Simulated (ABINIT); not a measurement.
A run of ABINIT 10.8.3 (patched build) is set up as follows.

File run.abi:

```
# Pseudopotentials
pp_dirpath "./"
pseudos "Ga.upf, F.upf"

# Structure
acell 3*1.0
rprim
     5.3831266557     0.0000000000     0.0000000000
     0.0000000000     5.3831266557     0.0000000000
     0.0000000000     0.0000000000     7.3003970022
ntypat 2
znucl 31 9
natom 2
typat 1 2
xred
     0.0000000000     0.0000000000     0.0000000000
     0.5000000000     0.5000000000     0.5000000000
chkprim 0
chksymtnons 0
tolsym 1.0e-6

# Plane-wave basis
ecut 36.0

# k points
kptopt 1
ngkpt 7 7 5
nshiftk 1
shiftk 0.0 0.0 0.0

# Exchange and correlation
ixc 11

# Bands and occupations
nband 14
occopt 3
tsmear 0.05 eV

# SCF cycle
nstep 100
tolvrs 1.0e-10

# Output
iomode 3
prtwf 0
prtden 0
prteig 0
prtebands 0
enunit 1
```

Potentials or basis: PseudoDojo NC SR PBE v0.5 standard.

Run with:

```bash
$ abinit run.abi > log 2>&1
```

Task: What does it give for the pressure?

Result: -4.6 GPa.

Task: What does it give for the band gap on the k mesh?

Result: 0.67 eV, indirect (least direct gap 2.04 eV).

Stress tensor (GPa, compression positive):
```
  0.38   0.00   0.00
  0.00   0.38   0.00
  0.00   0.00 -14.58
```

Caveat: the cutoff is short for stress, so the pressure is rough; an odd mesh through Γ misses points on the zone boundary, where band edges often lie.

The PBE single point behind this (2 atoms in its input) took 23 s (wall time) on one thread of Arm Neoverse V2. The host was shared, so the time is rough.
